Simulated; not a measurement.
H₄NF: reading a single point

```
CELL_PARAMETERS angstrom
2.21146 3.83036 0.00000
-2.21146 3.83036 0.00000
0.00000 0.00000 7.13771
ATOMIC_POSITIONS crystal
H 0.45754 0.08493 0.42805
H 0.91507 0.54246 0.92805
H 0.45759 0.45757 0.42807
H 0.54243 0.91516 0.92807
H 0.08484 0.45757 0.42807
H 0.54243 0.54241 0.92807
H 0.33330 0.33340 0.21700
H 0.66660 0.66670 0.71700
F 0.33330 0.33340 0.00000
F 0.66660 0.66670 0.50000
N 0.33330 0.33340 0.37810
N 0.66660 0.66670 0.87810
```

Single point with PBE, no spin polarisation. Cutoff 420 eV, PAW datasets, 7×7×4 Γ-centred k mesh, fermi-dirac filling (width 0.1 eV).

(1) What does the stress say?

(2) Which element gives electrons and which takes them?

(3) Which orbitals make up the band edges?

(4) Which atom feels the largest force, and which way?

(5) Is there a gap, and of what kind?

(6) What is the formation energy?

Origin: a database entry at a rescaled volume. Caveats: the exchange-correlation potential is rough where the density is thin; forces this large suggest misplaced atoms in the database entry; atoms or cell far from equilibrium.

## Answers

(1) The pressure is 2.0 GPa (compression positive), so with the atoms held at these fractions the cell would first expand; the forces are large, so a full relaxation may end otherwise. The principal stresses -5.7, 5.8, 5.8 GPa differ, so its shape would change too.

(2) Bader charges in e: H +0.50, N -1.22, F -0.79. In the mean H gives up most and N takes most.

(3) Within 0.7 eV of the edges, the states project mainly on F p (85 %) and N p (13 %) below the gap and on H s (55 %) and N s (22 %) above it.

(4) The largest is on N11 (and as large on other atoms): 2.76 eV/Å, components (0.00, 0.00, -2.76). It makes 111° with the line to a nearest neighbour, H3 at 1.02 Å.

(5) The gap is 6.06 eV, indirect (the least direct gap found is 6.32 eV).

(6) -0.89 eV an atom against the elements' usual phases (free molecules for gases, crystals otherwise, with no correction for O₂ or N₂), so it is bound against them; other compounds may still compete. Relaxing would lower it.

Timing: the run behind this (12 atoms in its input) took 4.7 min on one thread (processor not recorded). The program was a development build.
